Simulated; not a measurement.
This input for rocksalt-structured CaS was spoiled on purpose:

```yaml
crystal:
  lattice:
    - [0.0, 2.856245678, 2.856245678]
    - [2.856245678, 0.0, 2.856245678]
    - [2.856245678, 2.856245678, 0.0]
  atoms:
    - { symbol: Xx, position: [0.5, 0.5, 0.5] }
    - { symbol: S, position: [0.0, 0.0, 0.0] }
basis:
  ecutwfc: 420
  ecutrho_ratio: 4
kpoints:
  mp_grid: { grid: [10, 10, 10] }
hamiltonian:
  xc: pbe
scf:
  occupations: { method: gaussian, width: 0.05 }
  max_iter: 60
output:
  forces: true
  stress: true
```

Launched as:
```sh
dft run input.yaml --threads 2 --pin off --max-ram 2662MiB --backend cpu --events-out ev --progress --plain --runs-dir out
```

**Question.** What is wrong with it?

**Answer.** An unknown element. Against the sound input: crystal.atoms[0].symbol: "Ca" → "Xx" (the cap on iterations is only a precaution).

What the program printed:

```
Error: YAML parse error: error: line 7 column 17: `Xx` is not an element symbol (H … Og, case-exact)
```

The input was refused before any iteration. Cost: 0.02 s on 2 threads of Arm Neoverse V1, on a shared host, peak memory 0.02 GiB. The run before the change (PBE, 420 eV, 10×10×10 mesh) gave:

| run | P (GPa) | gap on the mesh (eV) | cell moment (μB) | largest force component (eV/Å) |
| --- | --- | --- | --- | --- |
| sound | 0.0 | 2.38 | – | 0.000 |

The start was a prototype's sites filled with these elements; the Crystallography Open Database holds the compound in this structure.

Of that run: Semilocal functionals underestimate band gaps, commonly by a third or more.
